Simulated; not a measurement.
## (110) slab of diamond, 18.8 Å thick as cut, ended by OH

PAW, plane waves, no spin–orbit coupling unless named; atoms relaxed with PBEsol, the curve by HSE06. The curve holds the local part of the PAW potentials, so its shape inside matter depends on the files.

```cif
data_structure
_symmetry_space_group_name_H-M 'P 1'
_symmetry_Int_Tables_number 1
_cell_length_a 2.5129
_cell_length_b 3.5538
_cell_length_c 34.3469
_cell_angle_alpha 90.000
_cell_angle_beta 90.000
_cell_angle_gamma 90.000
_cell_volume 306.73
loop_
_atom_site_label
_atom_site_type_symbol
_atom_site_fract_x
_atom_site_fract_y
_atom_site_fract_z
_atom_site_occupancy
C1 C 0.99974 0.00037 0.66458 1
C2 C 0.00007 0.00046 0.51827 1
C3 C 0.00032 0.00057 0.37196 1
C4 C 0.00307 0.99652 0.22752 1
C5 C 0.99693 0.25448 0.77245 1
C6 C 0.99985 0.25038 0.62800 1
C7 C 0.00013 0.25053 0.48169 1
C8 C 0.00037 0.25056 0.33538 1
C9 C 0.99958 0.99652 0.73761 1
C10 C 0.99994 0.00036 0.59142 1
C11 C 0.00017 0.00053 0.44511 1
C12 C 0.00044 0.00030 0.29882 1
C13 C 0.99965 0.25063 0.70114 1
C14 C 0.00000 0.25044 0.55485 1
C15 C 0.00024 0.25061 0.40854 1
C16 C 0.00049 0.25441 0.26236 1
C17 C 0.50206 0.49613 0.77246 1
C18 C 0.49986 0.50031 0.62801 1
C19 C 0.50013 0.50049 0.48169 1
C20 C 0.50036 0.50063 0.33538 1
C21 C 0.49952 0.75412 0.73761 1
C22 C 0.49995 0.75040 0.59143 1
C23 C 0.50017 0.75057 0.44511 1
C24 C 0.50043 0.75095 0.29882 1
C25 C 0.49966 0.49999 0.70114 1
C26 C 0.50000 0.50040 0.55485 1
C27 C 0.50024 0.50056 0.40854 1
C28 C 0.50055 0.49683 0.26235 1
C29 C 0.49976 0.75030 0.66459 1
C30 C 0.50007 0.75050 0.51827 1
C31 C 0.50031 0.75063 0.37196 1
C32 C 0.49795 0.75487 0.22751 1
O1 O 0.01256 0.12376 0.18930 1
O2 O 0.98762 0.12731 0.81066 1
O3 O 0.51112 0.62294 0.81071 1
O4 O 0.48907 0.62815 0.18926 1
H1 H 0.75070 0.37592 0.18657 1
H2 H 0.24933 0.87534 0.81340 1
H3 H 0.24980 0.37544 0.82205 1
H4 H 0.75113 0.87596 0.17792 1
```

Planar mean of the electrostatic potential energy along the normal, from the vacuum level:

z (Å), v (eV) and a bar:
```
     0.00       0.00 ##############################
     0.29       0.00 ##############################
     0.72       0.00 ##############################
     1.00       0.00 ##############################
     1.29       0.00 ##############################
     1.72       0.00 ##############################
     2.00       0.00 ##############################
     2.29       0.00 ##############################
     2.72       0.00 ##############################
     3.01       0.00 ##############################
     3.29       0.00 ##############################
     3.72       0.00 ##############################
     4.01       0.00 ##############################
     4.29      -0.01 ##############################
     4.72      -0.04 ##############################
     5.01      -0.13 ##############################
     5.30      -0.42 #############################
     5.72      -2.41 ###########################
     6.01      -9.98 ################
     6.44     -18.55 ####
     6.73     -15.62 #########
     7.01     -10.15 ################
     7.44     -14.41 ##########
     7.73     -20.99 #
     8.01     -19.25 ####
     8.44     -12.19 #############
     8.73     -17.80 ######
     9.02     -21.83 
     9.45     -13.78 ###########
     9.73     -11.89 ##############
    10.02     -18.49 #####
    10.45     -19.85 ###
    10.73     -13.00 ############
    11.02     -12.41 #############
    11.45     -21.52 
    11.74     -19.17 ####
    12.02     -12.35 #############
    12.45     -16.52 #######
    12.74     -21.73 
    13.02     -18.45 #####
    13.45     -11.32 ##############
    13.74     -17.33 ######
    14.02     -21.82 
    14.45     -14.07 ###########
    14.74     -11.65 ##############
    15.03     -18.11 #####
    15.46     -20.16 ##
    15.74     -13.34 ############
    16.03     -12.11 #############
    16.46     -21.36 #
    16.74     -19.53 ###
    17.17     -11.12 ###############
    17.46     -16.11 ########
    17.75     -21.64 
    18.18     -15.26 #########
    18.46     -11.21 ###############
    18.75     -16.91 #######
    19.18     -20.96 #
    19.46     -14.47 ##########
    19.75     -11.46 ##############
    20.18     -20.73 ##
    20.47     -20.46 ##
    20.75     -13.71 ###########
    21.18     -14.88 ##########
    21.47     -21.17 #
    21.75     -19.87 ###
    22.18     -11.14 ###############
    22.47     -15.68 ########
    22.75     -21.51 
    23.18     -15.69 ########
    23.47     -11.15 ###############
    23.76     -16.51 #######
    24.19     -21.16 #
    24.47     -14.87 ##########
    24.76     -11.37 ##############
    25.19     -20.51 ##
    25.47     -20.72 ##
    25.76     -14.35 ##########
    26.19     -16.03 ########
    26.48     -21.28 #
    26.76     -18.32 #####
    27.19      -8.52 ##################
    27.48     -12.81 ############
    27.76     -17.80 ######
    28.19     -14.38 ##########
    28.48      -5.24 #######################
    28.91      -0.74 #############################
    29.19      -0.22 ##############################
    29.48      -0.07 ##############################
    29.91      -0.01 ##############################
    30.20      -0.01 ##############################
    30.48       0.00 ##############################
    30.91       0.00 ##############################
    31.20       0.00 ##############################
    31.48       0.00 ##############################
    31.91       0.00 ##############################
    32.20       0.00 ##############################
    32.49       0.00 ##############################
    32.92       0.00 ##############################
    33.20       0.00 ##############################
    33.49       0.00 ##############################
    33.92       0.00 ##############################
    34.20       0.00 ##############################
```

**Question.** How far below the vacuum level do the top filled and the lowest empty level lie, by each functional?

**Answer.** PBEsol: 4.98 and 1.06 eV (gap 3.92 eV, a 6×4×1 mesh); HSE06: 5.96 and 0.62 eV (gap 5.33 eV, a 4×3×1 mesh). Either level can be a surface state and not a band edge of the crystal.

Wall-clock times: PBEsol single point (2 atoms), 2 s on one NVIDIA GB300 GPU, with 8 threads; HSE06 single point (2 runs, 2 to 40 atoms), 48 to 94 s each on 7 to 8 threads, plus one NVIDIA GB300 GPU for one of the runs; PBEsol relaxation (40 atoms), 85 s on 7 threads. They ran on 7 to 8 threads of Arm Neoverse V2, plus one NVIDIA GB300 GPU for 2 of the runs. Each time covers all that its run computed. The hosts were shared with other jobs. The program was a development build.
